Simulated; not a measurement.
# Te2Pd (Merenskyite): the cost of one run

Computed with an electronic-structure code through its Python package. Level of theory: DFT LDA, all-electron LAPW.

The COD entry's cell or inner coordinates are ideal or old and differ from later refinements, so a difference from it is no clean test against experiment.

## Step 1: The system

It takes space group P-3m1 (No. 164, trigonal). Conventional cell: a = 4.037 Å, b = 4.037 Å, c = 5.126 Å, α = 90.00°, β = 90.00°, γ = 120.00°. Around Te (site symmetry 3m) lie 3 Pd at 2.66 Å. Pd (site symmetry -3m) is surrounded by 6 Te at 2.66 Å.

No structure file is read: the coordinates are typed or built in the script.

## Step 2: The script

eos_lapw_te2pd.py

```python
"""All-electron equation of state of Te2Pd."""

import warnings

import dft as az
from ase.eos import EquationOfState
from ase.units import GPa
import numpy as np

VECTORS = np.array([
    [4.0365, 0.0, 0.0],
    [-2.01825, 3.49571, 0.0],
    [0.0, 0.0, 5.1262],
])
SITES = [
    ("Te", (1 / 3, 2 / 3, 0.25)),
    ("Te", (2 / 3, 1 / 3, 0.75)),
    ("Pd", (0.0, 0.0, 0.0)),
]


def crystal_on(cell):
    crystal = az.Crystal(lattice=az.Lattice.of(cell))
    for symbol, position in SITES:
        crystal = crystal.atom(symbol, position)
    return crystal

warnings.simplefilter("ignore", az.DeckWarning)

volumes, energies = [], []
for scale in np.linspace(0.94, 1.06, 5):
    cell = VECTORS * scale ** (1 / 3)
    model = (
        crystal_on(cell).calculation()
        .functional("lda")
        .occupations(az.OccupationsMethod.COLD, width=0.1)
        .scf(tolerance=1e-08)
        .kpoints(8, 8, 5)
        .pseudopotentials("all_electron", lapw=True)
    )
    report = model.run(threads=1, backend="cpu").report
    volumes.append(abs(np.linalg.det(cell)) / len(SITES))
    energies.append(report["free_energy_ev"] / len(SITES))
    print(f"{scale:.3f} {volumes[-1]:9.4f} A^3/atom {energies[-1]:16.5f} eV/atom  (estimated basis error {1000 * report['lapw_basis_errors']['total_ev_per_atom']:.2f} meV/atom)")
v0, e0, bulk = EquationOfState(volumes, energies, eos="birchmurnaghan").fit()
print(f"V0 = {v0:.4f} A^3/atom, B0 = {bulk / GPa:.1f} GPa")
```

## Step 3: The input behind the calls

The engine receives this input (first run):

```yaml
crystal:
  lattice:
    - [3.9540993278303644, 0.0, 0.0]
    - [-1.9770496639151822, 3.4243489560980755, 0.0]
    - [0.0, 0.0, 5.021554310497711]
  atoms:
    - { symbol: Te, position: [0.3333333333333333, 0.6666666666666666, 0.25] }
    - { symbol: Te, position: [0.6666666666666666, 0.3333333333333333, 0.75] }
    - { symbol: Pd, position: [0.0, 0.0, 0.0] }
kpoints:
  mp_grid:
    grid: [8, 8, 5]
hamiltonian:
  xc: lda
  pseudopotentials:
    kind: all_electron
    lapw: {}
scf:
  convergence:
    dr2_threshold: 1.0e-08
  occupations:
    method: cold
    width: 0.1
```

## Step 4: Launch

Launch:

```bash
$ python eos_lapw_te2pd.py
```

What time and memory should one allow on 1 thread of Arm Neoverse V2, shared host?

About 3.7 min, with a peak of 0.68 GiB.
